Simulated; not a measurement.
ThIn₃ in the AuCu3-type structure

Level of theory: DFT, r²SCAN, scalar-relativistic, no spin polarisation; plane waves to 500 eV with PAW datasets, 8×8×8 k-mesh, Gaussian smearing of 0.05 eV. The datasets are the program's generated set soft_2.

```
Th In
1.0
     4.86735    0.00000    0.00000
     0.00000    4.86735    0.00000
     0.00000    0.00000    4.86735
Th In
1 3
Direct
  0.00000 0.00000 0.00000
  0.00000 0.50000 0.50000
  0.50000 0.50000 0.00000
  0.50000 0.00000 0.50000
```

The start was a prototype's sites filled with these elements; the Crystallography Open Database holds the compound in this structure.

At this volume the pressure is -5.1 GPa, so the search was stopped short, and this level's equilibrium lies at a smaller volume.

The cell has space group Pm-3m (read at 0.01 Å). In it the stress is -5.14, -5.14, -5.14, 0.00, 0.00, 0.00 GPa and the largest force component 0.000 eV/Å. Each change below starts from this cell, without further relaxation. Stress is in GPa, positive in compression, in the order xx, yy, zz, yz, xz, xy; energies are counted from the cell above and are free energies with the smearing's entropy, which match forces and stress in a metal.

One atom was moved along a Cartesian axis, and these forces appeared. Which atom, and about how far?
```
atom  Fx (eV/Å)     Fy     Fz
 Th1     -0.101  0.000  0.000
 In2     -0.002  0.000  0.000
 In3      0.052  0.000  0.000
 In4      0.052  0.000  0.000
```

Atom 1 (Th) is moved by 0.02 Å along x; the energy changes by 1.0 meV per cell.

A single strain component, atoms carried along, gave the stress -5.12, -5.14, -5.14, -0.15, 0.00, 0.00. Which component, and about how large?

An engineering strain of 1 % in yz; the energy changes by 0.4 meV per cell.

Spin–orbit coupling, which matters for such heavy elements, is left out.

Time and hardware: 3 timed runs behind this (r2SCAN single point; inputs of 4 atoms) took 14 to 25 s of wall time each, on 4 threads of Arm Neoverse V1. Launch command: `dft run input.yaml --threads 4 --pin off --max-ram 8192MiB --backend cpu --events-out ev --progress --plain --runs-dir out`. The hosts were shared, so the times are rough. The program was a development build.
